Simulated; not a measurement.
input.yaml

```yaml
crystal:
  lattice:
    - [2.7683314406, 0.0, 0.0]
    - [-1.3841657203, 2.3974453537, 0.0]
    - [0.0, 0.0, 4.348274464]
  atoms:
    - { symbol: Ru, position: [0.3333333333, 0.6666666667, 0.25] }
    - { symbol: Ru, position: [0.6666666667, 0.3333333333, 0.75] }
hamiltonian:
  xc: b3lyp
  pseudopotentials:
    kind: paw
    paw:
      Ru: "pseudopotentials/Ru.paw"
basis:
  ecutwfc: 420
  fft_grid_basis: typed
kpoints:
  mp_grid: { grid: [7, 7, 4], shift: [0, 0, 0] }
magnetization:
  spin_polarized: false
scf:
  occupations: { method: fermi_dirac, width: 0.1 }
```

Terminal output

```
Engine: dft, x86_64-unknown-linux-gnu
Pseudopotentials: kind: paw
Pseudopotential: Ru, paw, valence charge 16, recommended cutoff 420 eV (normal) 
Functional definition: B3LYP
  parameter a0 = 0.2
  parameter ax = 0.72
  parameter ac = 0.81
  exchange = (1 - a0 - ax)*slater_x + ax*b88_x + a0*exact_x
  correlation = (1 - ac)*vwn_rpa_c + ac*lyp_c
Crystal: 2 atoms, lattice volume = 28.859 Å³
Basis set: ecut = 420 eV, 579 PW (Γ), exchange–correlation on 40×40×60 points (8 copies of the dense FFT grid, shifted against one another)
Bands: 20, of which v1, the nominal top of the filled ones, is band 16 counted from 1 (15 counted from 0)
Symmetry: 24 space group operations
Space group: P63/mmc (ITA 194), of the structure as read, at distance tolerance 3.1e-5 Å
k-points: 24 of 196
Non-local potential: Ru, projectors of the file, l = 0: 3, l = 1: 2, l = 2: 2, l = 3: 1
PAW form: soft (Blöchl's): semilocal exchange-correlation on the pseudo side does not see the compensation charge
PAW frozen core: Ru, regenerated for the run's functional, and the local potential with it (the file was generated under x = pbe(κ = 0.804, μ = 0.2195149727645171), c = pbe(β = 0.06672455060314922))
PAW one-centre angular grid: Ru, 590 points (default); XC on 64 Gauss nodes
Initial density: superposition of atomic densities (neutral atoms: chi_scale 0, normalization atom), corrected by the library's trained network
Initial wavefunctions: pseudopotential atomic-orbital guess
Functional: x = 0.1 slater + 0.9 b88, c = 0.19 vwn_rpa + 0.81 lyp, warm-up for x = 0.08 slater + 0.72 b88 + 0.2 exact, c = 0.19 vwn_rpa + 0.81 lyp
SCF iter   1: F=—  HF=-11777.165498 eV  |F-HF|=—  |Δ(HF+E_count)|=         —  Δρ=1.69e-2  dr2=7.08e-2  ethr=1.77e-3  ⟨swp⟩=5.4  Hψ=1750  notcnv=0
SCF iter   2: F=—  HF=-11777.154226 eV  |F-HF|=—  |Δ(HF+E_count)|=   1.13e-2  Δρ=9.36e-3  dr2=2.20e-2  ethr=2.21e-4  ⟨swp⟩=2.0  Hψ=932  notcnv=0
iter 3 solved again at ethr=2.20e-7 eV; its pass at ethr=6.89e-5 eV (dr2=7.04e-5 eV) is discarded
SCF iter   3: F=—  HF=-11777.151078 eV  |F-HF|=—  |Δ(HF+E_count)|=   3.15e-3  Δρ=7.26e-4  dr2=7.19e-5  ethr=2.20e-7  ⟨swp⟩=3.0  Hψ=2341  notcnv=0
SCF iter   4: F=—  HF=-11777.151150 eV  |F-HF|=—  |Δ(HF+E_count)|=   7.27e-5  Δρ=2.41e-4  dr2=8.38e-6  ethr=2.20e-7  ⟨swp⟩=3.0  Hψ=1040  notcnv=0
SCF iter   5: F=—  HF=-11777.151150 eV  |F-HF|=—  |Δ(HF+E_count)|=   5.79e-7  Δρ=4.42e-5  dr2=2.10e-7  ethr=2.62e-8  ⟨swp⟩=3.0  Hψ=1108  notcnv=0
SCF iter   6: F=—  HF=-11777.151150 eV  |F-HF|=—  |Δ(HF+E_count)|=   1.15e-7  Δρ=6.03e-6  dr2=2.40e-9  ethr=6.56e-10  ⟨swp⟩=3.0  Hψ=1096  notcnv=0
SCF iter   7: F=-11777.151150 eV  HF=-11777.151150 eV  |F-HF|=1.46e-10  |Δ(HF+E_count)|=   1.35e-9  Δρ=1.09e-6  dr2=2.20e-10  ethr=7.50e-12  ⟨swp⟩=3.7  Hψ=1281  notcnv=0
SCF 1 converged in 7 iterations: F = -11777.151150 eV  dr2 = 2.20e-10
Initial density: handed on by an earlier stage of this run
Initial wavefunctions: those handed on with the density
Functional: x = 0.08 slater + 0.72 b88 + 0.2 exact, c = 0.19 vwn_rpa + 0.81 lyp
Frozen-core exchange: fock
iter 1 solved again at ethr=6.40e-5 eV; its pass at ethr=1.00e-1 eV (dr2=2.05e-2 eV) is discarded
SCF iter   1: F=—  HF=-11779.469695 eV  |F-HF|=—  |Δ(HF+E_count)|=         —  Δρ=9.67e-3  dr2=2.48e-2  ethr=6.40e-5  ⟨swp⟩=3.2  Hψ=1880  notcnv=0
SCF iter   2: F=—  HF=-11779.467558 eV  |F-HF|=—  |Δ(HF+E_count)|=   2.14e-3  Δρ=2.56e-3  dr2=1.18e-3  ethr=6.40e-5  ⟨swp⟩=3.0  Hψ=1251  notcnv=0
SCF iter   3: F=—  HF=-11779.469030 eV  |F-HF|=—  |Δ(HF+E_count)|=   1.47e-3  Δρ=1.40e-3  dr2=4.36e-4  ethr=2.08e-6  ⟨swp⟩=3.1  Hψ=1240  notcnv=0
SCF iter   4: F=—  HF=-11779.469326 eV  |F-HF|=—  |Δ(HF+E_count)|=   2.96e-4  Δρ=7.33e-4  dr2=1.53e-4  ethr=8.31e-7  ⟨swp⟩=3.0  Hψ=1266  notcnv=0
SCF iter   5: F=—  HF=-11779.469437 eV  |F-HF|=—  |Δ(HF+E_count)|=   1.11e-4  Δρ=2.90e-4  dr2=1.82e-5  ethr=3.26e-7  ⟨swp⟩=3.0  Hψ=1120  notcnv=0
SCF iter   6: F=-11779.469454 eV  HF=-11779.469455 eV  |F-HF|=8.91e-7  |Δ(HF+E_count)|=   1.76e-5  Δρ=1.18e-4  dr2=3.03e-6  ethr=2.73e-8  ⟨swp⟩=3.0  Hψ=1179  notcnv=0
SCF 2 stopped early in 6 iterations: F = -11779.469454 eV  dr2 = 3.03e-6
hybrid outer 1: dexx = +1.408e-2 eV, tail = 1.19e-5 eV
Frozen-core exchange: fock
SCF iter   1: F=—  HF=-11779.469596 eV  |F-HF|=—  |Δ(HF+E_count)|=         —  Δρ=3.41e-5  dr2=1.25e-6  ethr=1.85e-7  ⟨swp⟩=3.1  Hψ=1054  notcnv=0
SCF iter   2: F=—  HF=-11779.469599 eV  |F-HF|=—  |Δ(HF+E_count)|=   2.78e-6  Δρ=3.67e-5  dr2=8.27e-7  ethr=2.82e-10  ⟨swp⟩=4.0  Hψ=1382  notcnv=0
SCF iter   3: F=—  HF=-11779.469602 eV  |F-HF|=—  |Δ(HF+E_count)|=   2.32e-6  Δρ=2.45e-5  dr2=3.62e-7  ethr=2.82e-10  ⟨swp⟩=3.0  Hψ=1292  notcnv=0
SCF iter   4: F=-11779.469603 eV  HF=-11779.469603 eV  |F-HF|=1.39e-8  |Δ(HF+E_count)|=   1.20e-6  Δρ=8.56e-6  dr2=9.46e-8  ethr=2.82e-10  ⟨swp⟩=3.2  Hψ=1300  notcnv=0
SCF 3 converged in 4 iterations: F = -11779.469603 eV  dr2 = 9.46e-8
hybrid outer 2: dexx = +2.365e-5 eV, tail = 3.08e-7 eV, Δε = 1.58e-2 eV (about 2.64e-3 eV left of the loop's levels)
hybrid SCF converged: 2 outer / 10 inner (+7 warm-up), last move |dexx| = 2.37e-5 eV, tail = 3.08e-7 eV
Stability not checked: this state was not tested for a lower state beside it, because the functional holds exact exchange (a hybrid, or Hartree-Fock), whose exchange loop this test does not read (fock_operator; see scf.lower_state_search)
Free energy (F): -11779.469603 eV
Frozen-core exchange: fock
Harris-Foulkes:  -11779.469603 eV  (|F-HF|=1.39e-8)
Internal energy: -11779.428095 eV  (E = F + TS)
E sigma→0 (E₀):  -11779.448849 eV
Entropy (-TS):   -0.041508 eV (-20.754 meV/atom)
Fermi energy:    21.832701 eV
--- Per-component energies (eV) ---
  E_band       = -212.485645
  E_kinetic    = 1026.619028
  E_local      = -2645.555615  (includes V_loc(G=0)·N_el)
  E_nonlocal   = 684.749644
  E_hartree    = 850.583635
  E_xc         = -308.769702
  E_vxc        = -385.572758  (∫ρ·V_xc dr)
  E_exx        = -97.394034  (= α·E_x^exact, valence–valence)
  E_paw        = -6916.900913  (= ΣΔE_a)
  E_vpaw       = -399.097460  (= ΣTr[D̂ρ^β])
  E_aug_tail   = -0.000417  (compensation charges beyond the density's cutoff)
  E_ewald      = -4372.206634
  E_core_change = -0.553088  (= ΣΔE_core)
  E_smearing   = -0.041508  (= −TS)
  E_closure    = -0.000000  (closes the sum)
  Σ components = -11779.469603   (vs F -11779.469603, Δ=0.00e0)
--- Band table (eV; the first three rows and the last of 24) ---
  k-point 0: bands = ["-55.0165", "-54.8295", "-24.4061", "-23.4454", "-23.4454", "-23.3112", "-23.2768", "-23.2768", "13.3691", "15.1590", "18.7327", "18.7327", "18.9667", "19.4201", "19.4201", "19.8548", "19.8548", "23.3924", "23.3924", "23.6336"]
  k-point 1: bands = ["-54.9894", "-54.8572", "-24.2512", "-23.4767", "-23.4202", "-23.4202", "-23.3009", "-23.3009", "14.0790", "15.3804", "18.4376", "18.4376", "18.6787", "19.0443", "19.0443", "20.8317", "20.8317", "21.2811", "23.3804", "23.3804"]
  k-point 2: bands = ["-54.9238", "-54.9238", "-23.8699", "-23.8699", "-23.3622", "-23.3622", "-23.3622", "-23.3622", "15.3777", "15.3777", "18.5033", "18.5033", "18.5033", "18.5033", "18.8091", "18.8091", "22.6608", "22.6608", "22.6608", "22.6608"]
  k-point 23: bands = ["-54.8255", "-54.8255", "-24.1409", "-24.1409", "-23.7891", "-23.7891", "-23.4662", "-23.4662", "16.3739", "16.3739", "17.5939", "17.5939", "18.7754", "18.7754", "20.3110", "20.3110", "23.6370", "23.6370", "29.3525", "29.3525"]
```

Run time: the run behind this (2 atoms in its input) took 3.5 s of wall time on 4 threads (processor not recorded). The program was a development build.
